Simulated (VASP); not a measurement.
Set up this calculation in VASP 6.6.1, as the native input.

```yaml
Task: work function
Functional: PBE
Potentials_or_basis: VASP PAW PBE potentials, release 64 (Mg, Si)
Cutoff: 520 eV
k_mesh: 7 × 7 × 1
Occupations: gaussian, width 0.03 eV
Spin: no spin polarisation
Dipole_correction: yes
Further_INCAR_settings: ALGO = Fast; EDIFF = 1e-06
```

The structure of Mg2Si lies in POSCAR:

```
Mg2Si                                   
1.0
    4.4967607000      0.0000000000      0.0000000000
   -2.2483804000      3.8943090000      0.0000000000
    0.0000000000      0.0000000000     31.1789060600
  Mg              Si            
     6     3
Direct
     0.0000000000000000    0.0000000000000000    0.3589943655052108
     0.3333330000000032    0.6666669999999968    0.4123909408089427
     0.6666669999999968    0.3333330000000032    0.4700000133408566
     0.0000000000000000    0.0000000000000000    0.5299999866591434
     0.3333330000000032    0.6666669999999968    0.5876090591910572
     0.6666669999999968    0.3333330000000032    0.6410056344947891
     0.6666669999999968    0.3333330000000032    0.3802289633018245
     0.3333330000000032    0.6666669999999968    0.5000016099999982
     0.0000000000000000    0.0000000000000000    0.6197710366981755
```

The cell was built by a generator and needn't be a form met in nature.

These files were run (other wordings do the same):

INCAR

```
SYSTEM = Mg2Si
PREC = Accurate
ENCUT = 520
EDIFF = 1E-6
ISMEAR = 0
SIGMA = 0.03
LREAL = .False.
LASPH = .True.
NELM = 100
ALGO = Fast
ISIF = 2
LWAVE = .False.
LCHARG = .True.
LDIPOL = .True.
IDIPOL = 3
DIPOL = 0.5 0.5 0.500
GGA = PE
LVHAR = .True.
LVACPOTAV = .True.
KPAR = 2
```

KPOINTS

```
Automatic mesh
0
Gamma
  7 7 1
  0 0 0
```

Potentials or basis: VASP PAW PBE potentials, release 64 (Mg, Si).

The run is started by

```sh
$ cat potpaw_PBE.64/Mg/POTCAR potpaw_PBE.64/Si/POTCAR > POTCAR
$ mpirun -np 2 vasp_std > vasp.out
```

Results of the run:

```
Largest force                          : 0.004 eV/Å
Band gap on the k mesh                 : 0.61 eV, indirect (least direct gap 1.32 eV)
Ionisation potential of the upper face : 3.34 eV
```

It took 4.1 min on 2 MPI ranks on Intel(R) Xeon(R) Platinum 8375C CPU @ 2.90GHz (Ice Lake) (shared host), peak memory 0.65 GiB a rank.
